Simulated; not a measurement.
## From formation energies to a reaction energy: In5GaN6

The calculation used DFT PBE, scalar-relativistic, plane waves, PAW. Settings: cutoff 420 eV, Γ-centred meshes spaced at most about 0.3 Å⁻¹, and about 0.25 Å⁻¹ or finer for metals (2π included), Gaussian smearing. No spin polarisation.

The zero of energy is the elements' standard structures at the same level (N₂ as a molecule); no fitted shifts are applied.

Temperature and zero-point effects are left out.

A trial structure of In5GaN6 (reached from: In and Ga ordered on zinc blende sites; relaxed: space group P-4m2 (No. 115), a = 3.503 Å, c = 14.958 Å) has a formation energy of 0.060 eV/atom. At its composition the lowest mixture among the elements and 10 reference phases computed alike (others may be missing) consists of these:

```csv
phase,source,ΔE_f (eV/atom)
In (solid),element,-0.002
N2 (gas),element,0.000
GaN (P6_3mc),Materials Project,-0.443
```

The lowest database cell of In (-0.002) lies slightly below the reference, hence the non-zero entry.

**Question.** Write the balanced decomposition and find its energy per atom, per formula unit and per mole of formula units.

**Answer.** Balancing In, Ga and N gives 2 In5GaN6 → 10 In + 5 N2 + 2 GaN. The left side holds 24 atoms, and the products take 10/24 (In), 10/24 (N2) and 4/24 (GaN) of them. The mixture therefore lies at 10/24 × (-0.002) + 10/24 × (0.000) + 4/24 × (-0.443) = -0.075 eV/atom. The reaction energy is -0.075 − (0.060) = -0.135 eV/atom. Times 12 atoms that is -1.620 eV per In5GaN6, and times 96.485 it is -156 kJ per mole of In5GaN6. Decomposition is downhill, so the trial structure is unstable against this mixture. Entropy of the gas would favour the products further at finite temperature.
